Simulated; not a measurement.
# A Mg vacancy in spinel MgIn2S4, 13 atoms, charge 0

Wanted: the effect of changed settings on energy, forces, pressure and convergence.

All numbers are computed with an electronic-structure code (PAW, plane waves).

## 1. The starting cell

13 atoms (1 Mg, 4 In, 8 S); a = 7.607 Å, b = 7.607 Å, c = 7.607 Å, α = 60.00°, β = 60.00°, γ = 60.00°. All atoms were shaken off their sites by about 0.10 Å along each axis. Defect site 1: (0.125, 0.125, 0.125).

## 2. PBEsol single point

File in.yaml:

```yaml
crystal:
  lattice:
    - [0.000000, 5.379262, 5.379262]
    - [5.379262, 0.000000, 5.379262]
    - [5.379262, 5.379262, 0.000000]
  atoms:
    - { symbol: Mg, position: [0.865371, 0.876791, 0.880961] }
    - { symbol: In, position: [0.505297, 0.491107, 0.491909] }
    - { symbol: In, position: [0.504892, 0.491429, 0.989289] }
    - { symbol: In, position: [0.502931, 0.001210, 0.485656] }
    - { symbol: In, position: [0.998738, 0.501990, 0.506408] }
    - { symbol: S, position: [0.251850, 0.230857, 0.263281] }
    - { symbol: S, position: [0.274976, 0.241913, 0.741111] }
    - { symbol: S, position: [0.269634, 0.722568, 0.271431] }
    - { symbol: S, position: [0.737432, 0.276900, 0.236443] }
    - { symbol: S, position: [0.717901, 0.738217, 0.278101] }
    - { symbol: S, position: [0.732981, 0.762394, 0.731735] }
    - { symbol: S, position: [0.745894, 0.275147, 0.725589] }
    - { symbol: S, position: [0.241793, 0.770107, 0.738935] }
kpoints:
  mp_grid: { grid: [2, 2, 2], shift: [0.5, 0.5, 0.5] }
hamiltonian:
  xc: pbesol
scf:
  occupations: { method: fermi_dirac, width: 0.01 }
output:
  forces: true
  eigenvalues: true
  stress: true
  populations: true
```

Launch:

```sh
$ dft run in.yaml --threads 8 --pin off --max-ram 13300MiB --runs-dir r --events-out ev --progress --plain
```

Output (excerpt; [...] marks lines left out):

```text
Pseudopotentials: kind: paw
Functional definition: PBEsol
[...]
Crystal: 13 atoms, lattice volume = 311.314 Å³
Basis set: ecut = 420 eV, 6081 PW (Γ), exchange–correlation on 108×108×108 points (8 copies of the dense FFT grid, shifted against one another)
Bands: 68, of which v1, the nominal top of the filled ones, is band 55 counted from 1 (54 counted from 0)
Symmetry: 1 space group operations
Space group: P1 (ITA 1), of the structure as read, at distance tolerance 6.8e-5 Å
k-points: 4 of 8 (time reversal used)
[...]
SCF iter   1: F=—  HF=-31098.801739 eV  |F-HF|=—  |Δ(HF+E_count)|=         —  Δρ=8.38e-3  dr2=3.82e-1  ethr=1.77e-3  ⟨swp⟩=6.8  Hψ=1177  notcnv=0  defer=11
[...]
SCF iter  16: F=-31098.715502 eV  HF=-31098.715502 eV  |F-HF|=6.20e-8  |Δ(HF+E_count)|=   1.52e-9  Δρ=3.19e-6  dr2=7.45e-8  ethr=9.09e-11  ⟨swp⟩=12.2  Hψ=1193  notcnv=0
[...]
SCF converged after 16 iterations
Free energy (F): -31098.715502 eV
[...]
E sigma→0 (E₀):  -31098.710470 eV
Entropy (-TS):   -0.010064 eV (-0.774 meV/atom)
Fermi energy:    5.125547 eV
[...]
--- Forces (eV/Å), atoms counted from 1 ---
  atom   1  Mg     0.29327199    -0.19844552    -0.26373002
  atom   2  In     0.40002034     0.26258808    -0.82141947
  atom   3  In     0.72128831    -0.13968100    -0.49953686
  atom   4  In     0.77113338    -0.45825655     0.34431903
  atom   5  In    -0.72212670     0.40913609     0.52990559
  atom   6  S      0.35492901    -0.31770136     0.50669734
  atom   7  S     -0.00946607    -0.50823693    -0.02680413
  atom   8  S     -0.32048881    -1.19191371    -0.45844606
[...]
--- Stress (GPa, compression-positive) ---
       -1.913846       0.312515      -0.146522
        0.312515      -1.112485       0.499639
       -0.146522       0.499639      -1.628546
  P = ⅓ Tr σ = -1.5516 GPa (-15.516 kbar)
--- Band table (eV) ---
[...]
--- Löwdin populations: 13 sites ---
  site symbol       q [e]
     0     Mg      8.5491
     1     In     12.5595
     2     In     12.5629
     3     In     12.5564
     4     In     12.5590
     5      S      6.2436
     6      S      6.2203
     7      S      6.1858
     8      S      6.2251
     9      S      6.4581
    10      S      6.4416
    11      S      6.4394
    12      S      6.5456
  spilling = 0.004124 (of n_electrons = 110.000000)
```

Wall time 5.1 s (8 threads of AMD EPYC 7R13, shared host); peak memory 0.81 GiB.

Some levels are filled in part, so no gap can be read from this run.

## 3. Run again with occupations Methfessel–Paxton, density threshold 1e-09 eV, cutoff 480 eV

Edit in.yaml of step 2 so:

```diff
@@ -21,2 +21,3 @@
   mp_grid: { grid: [2, 2, 2], shift: [0.5, 0.5, 0.5] }
+basis: { ecutwfc: 480 }
 hamiltonian:
@@ -24,3 +25,5 @@
 scf:
-  occupations: { method: fermi_dirac, width: 0.01 }
+  occupations: { method: methfessel_paxton, width: 0.01 }
+  max_iter: 80
+  convergence: { dr2_threshold: 1e-09 }
 output:
@@ -29,2 +32 @@
   stress: true
-  populations: true
```

Launch:

```sh
$ dft run in.yaml --threads 8 --pin off --max-ram 13300MiB --runs-dir r --events-out ev --progress --plain
```

Output (excerpt; [...] marks lines left out):

```text
[... 2 set-up lines as earlier in the session ...]
[...]
Crystal: 13 atoms, lattice volume = 311.314 Å³
Basis set: ecut = 480 eV, 7391 PW (Γ), exchange–correlation on 120×120×120 points (8 copies of the dense FFT grid, shifted against one another)
Bands: 68, of which v1, the nominal top of the filled ones, is band 55 counted from 1 (54 counted from 0)
[... 2 set-up lines as earlier in the session ...]
k-points: 4 of 8 (time reversal used)
[...]
SCF iter   1: F=—  HF=-31098.802279 eV  |F-HF|=—  |Δ(HF+E_count)|=         —  Δρ=8.42e-3  dr2=3.83e-1  ethr=1.77e-3  ⟨swp⟩=7.0  Hψ=1107  notcnv=0  defer=13
[...]
[... from here the SCF cycle lines were not kept, up to the last twenty ...]
[...]
Fermi energy:    5.134245 eV
Step filling:    the computed levels leave a gap of 0.0044 eV = 0.4 smearing widths at the electron count; against every level under it full and every level over it empty, smearing changes F+E_penalty+E_count by -0.348 meV and its σ→0 estimate by -0.036 meV
[...]
--- Forces (eV/Å), atoms counted from 1 ---
  atom   1  Mg     0.29175136    -0.19733076    -0.25739813
  atom   2  In     0.40715072     0.26587410    -0.83605710
  atom   3  In     0.71596050    -0.15216416    -0.50922605
  atom   4  In     0.77871899    -0.46545668     0.33711575
  atom   5  In    -0.72722557     0.41423346     0.53193240
  atom   6  S      0.35201794    -0.31574767     0.51197152
  atom   7  S     -0.01110616    -0.49523586    -0.03031445
  atom   8  S     -0.33230770    -1.19267565    -0.45389443
[...]
--- Stress (GPa, compression-positive) ---
       -1.943319       0.399335      -0.174801
        0.399335      -1.122343       0.454406
       -0.174801       0.454406      -1.618077
  P = ⅓ Tr σ = -1.5612 GPa (-15.612 kbar)
--- Band table (eV) ---
[...]
```

It took 12 s on 8 threads of AMD EPYC 7R13, shared host; peak memory 0.93 GiB.

Change from the base: energy -0.3 meV/atom; forces by 0.007 eV/Å rms; pressure -0.01 GPa.

## 4. Variant: dispersion D4, accuracy high

Edit in.yaml of step 3 so:

```diff
@@ -1 +1,2 @@
+accuracy: high
 crystal:
@@ -21,9 +22,8 @@
   mp_grid: { grid: [2, 2, 2], shift: [0.5, 0.5, 0.5] }
-basis: { ecutwfc: 480 }
 hamiltonian:
   xc: pbesol
+  dispersion: d4
 scf:
-  occupations: { method: methfessel_paxton, width: 0.01 }
+  occupations: { method: fermi_dirac, width: 0.01 }
   max_iter: 80
-  convergence: { dr2_threshold: 1e-09 }
 output:
@@ -32 +32,5 @@
   stress: true
+  write_density: true
+  write_potential: true
+  elf: true
+  volumetric_format: npy
```

Launch:

```sh
$ dft run in.yaml --threads 8 --pin off --max-ram 13300MiB --runs-dir r --events-out ev --progress --plain
```

Output (excerpt; [...] marks lines left out):

```text
[... 2 set-up lines as earlier in the session ...]
[...]
Crystal: 13 atoms, lattice volume = 311.314 Å³
Basis set: ecut = 420 eV, 6081 PW (Γ), exchange–correlation on 120×120×120 points (8 copies of the dense FFT grid, shifted against one another)
Bands: 68, of which v1, the nominal top of the filled ones, is band 55 counted from 1 (54 counted from 0)
[... 2 set-up lines as earlier in the session ...]
k-points: 4 of 8 (time reversal used)
[...]
SCF iter   1: F=—  HF=-31101.067230 eV  |F-HF|=—  |Δ(HF+E_count)|=         —  Δρ=8.38e-3  dr2=3.82e-1  ethr=1.77e-3  ⟨swp⟩=6.8  Hψ=1177  notcnv=0  defer=11
[...]
SCF iter  24: F=-31100.981007 eV  HF=-31100.981007 eV  |F-HF|=5.09e-11  |Δ(HF+E_count)|=  1.46e-11  Δρ=9.14e-8  dr2=5.22e-11  ethr=1.00e-12  ⟨swp⟩=5.0  Hψ=1158  notcnv=0
[...]
SCF converged after 24 iterations
Free energy (F): -31100.981007 eV
[...]
E sigma→0 (E₀):  -31100.975974 eV
Entropy (-TS):   -0.010065 eV (-0.774 meV/atom)
Fermi energy:    5.125574 eV
[...]
--- Forces (eV/Å), atoms counted from 1 ---
  atom   1  Mg     0.29223128    -0.19755735    -0.26262972
  atom   2  In     0.39818044     0.26203402    -0.82151796
  atom   3  In     0.72087336    -0.13872610    -0.50033386
  atom   4  In     0.77047247    -0.45804102     0.34432334
  atom   5  In    -0.72105365     0.40891416     0.53098187
  atom   6  S      0.35092265    -0.32235135     0.50418648
  atom   7  S     -0.00461725    -0.50431947    -0.03066545
  atom   8  S     -0.31657518    -1.19748120    -0.45668582
[...]
--- Stress (GPa, compression-positive) ---
       -3.046924       0.312895      -0.144708
        0.312895      -2.251294       0.498410
       -0.144708       0.498410      -2.765415
  P = ⅓ Tr σ = -2.6879 GPa (-26.879 kbar)
--- Band table (eV) ---
[...]
```

Run time: 7.2 s. Hardware: 8 threads of AMD EPYC 7R13, shared host; peak memory 0.87 GiB.

Compared with the base run, forces by 0.003 eV/Å rms; pressure -1.14 GPa. Total energies of different functionals, charges or dispersion terms don't compare.

## 5. Variant: density cutoff ratio 6, density threshold 0.001 eV

Edit in.yaml of step 4 so:

```diff
@@ -1,2 +1 @@
-accuracy: high
 crystal:
@@ -22,8 +21,9 @@
   mp_grid: { grid: [2, 2, 2], shift: [0.5, 0.5, 0.5] }
+basis: { ecutrho_ratio: 6 }
 hamiltonian:
   xc: pbesol
-  dispersion: d4
 scf:
   occupations: { method: fermi_dirac, width: 0.01 }
-  max_iter: 80
+  max_iter: 50
+  convergence: { dr2_threshold: 1e-03 }
 output:
```

Launch:

```sh
$ dft run in.yaml --threads 8 --pin off --max-ram 13300MiB --runs-dir r --events-out ev --progress --plain
```

Output (excerpt; [...] marks lines left out):

```text
[... 2 set-up lines as earlier in the session ...]
[...]
Crystal: 13 atoms, lattice volume = 311.314 Å³
Basis set: ecut = 420 eV, 6081 PW (Γ), exchange–correlation on 128×128×128 points (8 copies of the dense FFT grid, shifted against one another)
Bands: 68, of which v1, the nominal top of the filled ones, is band 55 counted from 1 (54 counted from 0)
[... 2 set-up lines as earlier in the session ...]
k-points: 4 of 8 (time reversal used)
[...]
SCF iter   1: F=—  HF=-31098.801735 eV  |F-HF|=—  |Δ(HF+E_count)|=         —  Δρ=8.38e-3  dr2=3.82e-1  ethr=1.77e-3  ⟨swp⟩=6.8  Hψ=1177  notcnv=0  defer=11
[...]
SCF iter   8: F=-31098.715124 eV  HF=-31098.715584 eV  |F-HF|=4.60e-4  |Δ(HF+E_count)|=   1.04e-4  Δρ=2.71e-4  dr2=5.39e-4  ethr=9.09e-7  ⟨swp⟩=17.5  Hψ=2855  notcnv=0
[...]
SCF converged after 8 iterations
Free energy (F): -31098.715124 eV
[...]
E sigma→0 (E₀):  -31098.710171 eV
Entropy (-TS):   -0.009904 eV (-0.762 meV/atom)
Fermi energy:    5.126909 eV
[...]
--- Forces (eV/Å), atoms counted from 1 ---
  atom   1  Mg     0.29066635    -0.19726339    -0.26113226
  atom   2  In     0.40251392     0.26777194    -0.82756096
  atom   3  In     0.71813110    -0.14454252    -0.50031533
  atom   4  In     0.77646771    -0.45904345     0.34324066
  atom   5  In    -0.72205356     0.41393727     0.52917216
  atom   6  S      0.35463165    -0.31835906     0.50772210
  atom   7  S     -0.00967862    -0.50834423    -0.02664134
  atom   8  S     -0.32290736    -1.19162042    -0.45581804
[...]
--- Stress (GPa, compression-positive) ---
       -1.919691       0.329618      -0.152554
        0.329614      -1.113228       0.488248
       -0.152549       0.488247      -1.627166
  P = ⅓ Tr σ = -1.5534 GPa (-15.534 kbar)
--- Band table (eV) ---
[...]
```

Wall time 5.1 s (8 threads of AMD EPYC 7R13, shared host); peak memory 0.9 GiB.

Change from the base: energy 0.0 meV/atom; forces by 0.002 eV/Å rms; pressure 0.00 GPa. These settings lie under the recommended ones, though here the change is small.

## 6. Variant: density cutoff ratio 6

Edit in.yaml of step 5 so:

```diff
@@ -26,4 +26,3 @@
   occupations: { method: fermi_dirac, width: 0.01 }
-  max_iter: 50
-  convergence: { dr2_threshold: 1e-03 }
+  max_iter: 60
 output:
@@ -32,5 +31 @@
   stress: true
-  write_density: true
-  write_potential: true
-  elf: true
-  volumetric_format: npy
```

Launch:

```sh
$ dft run in.yaml --threads 8 --pin off --max-ram 13300MiB --runs-dir r --events-out ev --progress --plain
```

Output (excerpt; [...] marks lines left out):

```text
[... 2 set-up lines as earlier in the session ...]
[...]
Crystal: 13 atoms, lattice volume = 311.314 Å³
Basis set: ecut = 420 eV, 6081 PW (Γ), exchange–correlation on 128×128×128 points (8 copies of the dense FFT grid, shifted against one another)
Bands: 68, of which v1, the nominal top of the filled ones, is band 55 counted from 1 (54 counted from 0)
[... 2 set-up lines as earlier in the session ...]
k-points: 4 of 8 (time reversal used)
[...]
SCF iter   1: F=—  HF=-31098.801735 eV  |F-HF|=—  |Δ(HF+E_count)|=         —  Δρ=8.38e-3  dr2=3.82e-1  ethr=1.77e-3  ⟨swp⟩=6.8  Hψ=1177  notcnv=0  defer=11
[...]
SCF iter  17: F=-31098.715511 eV  HF=-31098.715511 eV  |F-HF|=4.90e-8  |Δ(HF+E_count)|=   4.99e-9  Δρ=2.67e-6  dr2=5.56e-8  ethr=9.09e-11  ⟨swp⟩=3.0  Hψ=716  notcnv=0
[...]
SCF converged after 17 iterations
Free energy (F): -31098.715511 eV
[...]
E sigma→0 (E₀):  -31098.710479 eV
Entropy (-TS):   -0.010064 eV (-0.774 meV/atom)
Fermi energy:    5.125550 eV
[...]
--- Forces (eV/Å), atoms counted from 1 ---
  atom   1  Mg     0.29327869    -0.19847232    -0.26372698
  atom   2  In     0.39995195     0.26253889    -0.82145699
  atom   3  In     0.72133375    -0.13965508    -0.49955616
  atom   4  In     0.77115112    -0.45832822     0.34434328
  atom   5  In    -0.72215873     0.40916103     0.52996028
  atom   6  S      0.35493088    -0.31769572     0.50669623
  atom   7  S     -0.00947079    -0.50823477    -0.02680856
  atom   8  S     -0.32048633    -1.19191223    -0.45845147
[...]
--- Stress (GPa, compression-positive) ---
       -1.913862       0.312515      -0.146521
        0.312515      -1.112494       0.499616
       -0.146521       0.499616      -1.628526
  P = ⅓ Tr σ = -1.5516 GPa (-15.516 kbar)
--- Band table (eV) ---
[...]
```

Wall time 5.3 s (8 threads of AMD EPYC 7R13, shared host); peak memory 0.89 GiB.

Against the first run: energy 0.0 meV/atom; forces by 0.000 eV/Å rms; pressure 0.00 GPa.

## 7. What came out

| settings | status | cycles | time | energy from base (meV/atom) | forces from base (eV/Å rms) | filled to empty level on the mesh (eV) |
| --- | --- | --- | --- | --- | --- | --- |
| base | converged | 16 | 5.1 s (8 CPU threads) | 0 | 0 | none |
| occupations Methfessel–Paxton, density threshold 1e-09 eV, cutoff 480 eV | converged | 50 | 12 s (8 CPU threads) | -0.3 | 0.007 | - |
| dispersion D4, accuracy high | converged | 24 | 7.2 s (8 CPU threads) | - | 0.003 | - |
| density cutoff ratio 6, density threshold 0.001 eV | converged, settings too loose | 8 | 5.1 s (8 CPU threads) | 0.0 | 0.002 | - |
| density cutoff ratio 6 | converged | 17 | 5.3 s (8 CPU threads) | 0.0 | 0.000 | - |

The base run shows no spacing between filled and empty levels on this coarse mesh with displaced atoms and smearing, so occupations can shift between runs, and part of each change may come from that and not from the setting itself.

**Reading.** Among these variants the forces move most with occupations Methfessel–Paxton, density threshold 1e-09 eV, cutoff 480 eV (0.007 eV/Å rms) and least with density cutoff ratio 6 (0.000).
